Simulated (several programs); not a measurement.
Many methods on one cell: InGa3N4 (ordering on zincblende)

InGa3N4 as one 8-atom ordering (Pmm2) on the zincblende lattice, relaxed with r2SCAN in the unnamed code, was computed with several methods. The symmetry is Pmm2 (No. 25, orthorhombic); conventional cell a = 3.256 Å, b = 6.553 Å, c = 4.622 Å, 12.33 Å³ an atom. Ga is surrounded by 4 N at 1.95–1.98 Å; N is surrounded by 3 Ga at 1.94–1.96 Å and 1 In at 2.14 Å; Ga is surrounded by 4 N at 1.94–1.98 Å; N is surrounded by 4 Ga at 1.98 Å; In is surrounded by 4 N at 2.12–2.14 Å; N is surrounded by 2 Ga at 1.95 Å and 2 In at 2.12 Å. All values are calculated for a non-magnetic cell, which may be hypothetical.

```
Ga N In
1.0
     3.25611    0.00000    0.00000
     0.00000    6.55336    0.00000
     0.00000    0.00000    4.62228
Ga N In
3 4 1
Cartesian
  0.0000 4.9798 -0.0014
  1.6281 0.0000 2.2978
  0.0000 1.5735 -0.0014
  1.6281 5.0361 1.0891
  0.0000 0.0000 3.4189
  1.6281 1.5173 1.0891
  0.0000 3.2767 3.6702
  1.6281 3.2767 2.3046
```

Gaps and times are for a single point on this cell; volume and bulk modulus come from each method's own relaxation or energy curve at fixed shape, which is too stiff where a cell has free coordinates or axes. Times are rough, from shared hosts (Arm Neoverse V1; NVIDIA H100 80GB HBM3), and each method has its own mesh and cell size. A double dagger marks a value from a curve with shape and coordinates held. PM6 (MOPAC), PM7 (MOPAC), GFN2-xTB (tblite) treat a cluster of cells at its zone centre, which samples few k points: where these miss a band edge, the gap comes out too large for that reason alone. Gaps from k meshes are read at a limited set of points (mesh, symmetry points, PBE's band edges), so each method's own least gap may be somewhat smaller. xTB and the PM methods were fitted mostly to molecules, and can miss a solid's gap by electronvolts. Minimal bases can be far off for gaps. Times of the plane-wave rungs are withheld (a dash), since they come from other jobs, hosts and meshes; the meshes of hybrids and Hartree-Fock don't converge their gaps to the digits shown. GLLB-SC's gap includes the derivative discontinuity. d marks a direct gap, i an indirect one (no mark: not told apart), a dash a value that wasn't computed or didn't pass its checks.

| method | kind | gap (eV) | own volume (Å³/atom) | bulk modulus (GPa) | atoms computed | processor time |
| --- | --- | --- | --- | --- | --- | --- |
| light PBE (260 eV, its own mesh) | light plane-wave | 0.80 i | – | – | 8 | 4.1 s |
| PM7 (MOPAC) | semi-empirical | 4.51 | 12.63‡ | 300‡ | cluster | – |
| PM6 (MOPAC) | semi-empirical | 5.32 | – | – | cluster | – |
| GFN2-xTB (tblite) | tight binding | 1.28 | 11.61‡ | 127‡ | cluster | – |
| PBE/SZV (CP2K) | small basis | 1.03 d | 13.23‡ | 154‡ | 8 | – |
| PBE | semilocal | 0.90 d | 12.74 | 158‡ | 8 | – |
| PBE+SOC | semilocal | 0.90 d | – | – | 8 | – |
| PBE0 | hybrid | 2.75 d | – | – | 8 | – |
| GLLB-SC (GPAW) | model potential | 1.48 | – | – | 8 | – |
| r2SCAN | semilocal | 1.26 d | 12.33 | 180‡ | 8 | – |
| HSE06 | hybrid | 2.05 d | – | – | 8 | – |
| PBE/DZVP (CP2K) | small basis | 0.90 d | 12.91‡ | 158‡ | 8 | – |

Against HSE06 (2.05 eV) the nearest gap at the points sampled is that of GLLB-SC (GPAW) (-0.58 eV) and the farthest that of PM6 (MOPAC) (+3.26 eV). HSE06 is only a yardstick of convenience, and nearness to it can be luck.

Volumes against r2SCAN's: PBE +3.3 %.

Runs without a result: GFN1-xTB (tblite) (single point).

Only the rows marked +SOC include spin-orbit coupling.
